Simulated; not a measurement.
Free-standing sheet of InSe (a trial structure of the M2X2 type), cell area 14.044 Å²:

```
In Se
1.0
     4.02703    0.00000    0.00000
    -2.01352    3.48751    0.00000
     0.00000    0.00000   34.00000
In Se
2 2
Cartesian
  0.0000 0.0000 18.3976
  0.0000 0.0000 15.6024
  0.0000 2.3250 19.6932
  0.0000 2.3250 14.3068
```

Level of theory: DFT PBE+D3(BJ), scalar-relativistic, plane waves, PAW. Plane waves to 420 eV, a k mesh through Γ of 12×12×1 on the computed 4-atom cell and Gaussian smearing (0.02 eV); no spin polarisation. The sheet is isolated along c (Coulomb cut-off).

In an external field along +c, atoms held, its energy changes by -11.301 meV a cell at +0.2 V/Å and by -11.301 meV at −0.2 V/Å.

**Question.** What dipole and polarisability along c does the sheet have?

**Answer.** ΔE = −pF − αF²/2. The odd part gives p = −[ΔE(+F) − ΔE(−F)]/(2F) = 0.0000 e·Å a cell (none within the accuracy). The even part gives α = −[ΔE(+F) + ΔE(−F)]/F² = 0.5651 e·Å²/V.

**Question.** What thickness does that polarisability stand for?

**Answer.** α/(ε0·A) = 0.5651 × 180.95/14.044 = 7.28 Å. For a slab of thickness t and dielectric constant ε this equals t(1 − 1/ε), so it is the thickness over which the sheet would screen the field wholly.

**Question.** Predict the energy change at +0.35 V/Å.

**Answer.** −p·0.35 − α·0.35²/2 = -34.61 meV; the calculation gives -34.62 meV, so the response is still linear.

Cost: 4 runs of about 9.7 core-minutes in all, on Intel Xeon Platinum 8259CL (Skylake/Cascade Lake), Intel Xeon Processor @ 2.50GHz (Skylake/Cascade Lake) (shared hosts).

The vanishing dipole is a matter of symmetry. The two halves of the sheet are mirror images about the plane midway between the In layers, so the polar In-Se bonds above and below cancel along c, however ionic they are. The same mirror removes every odd term in the field, so the first departure from a quadratic energy is of fourth order, and the prediction at +0.35 V/Å shows that this term is still negligible.

The induced dipole comes from electrons shifting within the In-Se and In-In bonds and the Se lone pairs. The screening length of 7.28 Å exceeds the distance between the outer Se planes, as it can because the polarisable density spills beyond the nuclei. Since 1 − 1/ε is below one, any dielectric slab standing for the sheet must be thicker still. The polarisability alone fixes neither t nor ε, and it is less ambiguous than a dielectric constant for a single sheet. The lattice contribution to the static response, from In and Se moving oppositely in the field, remains undetermined.
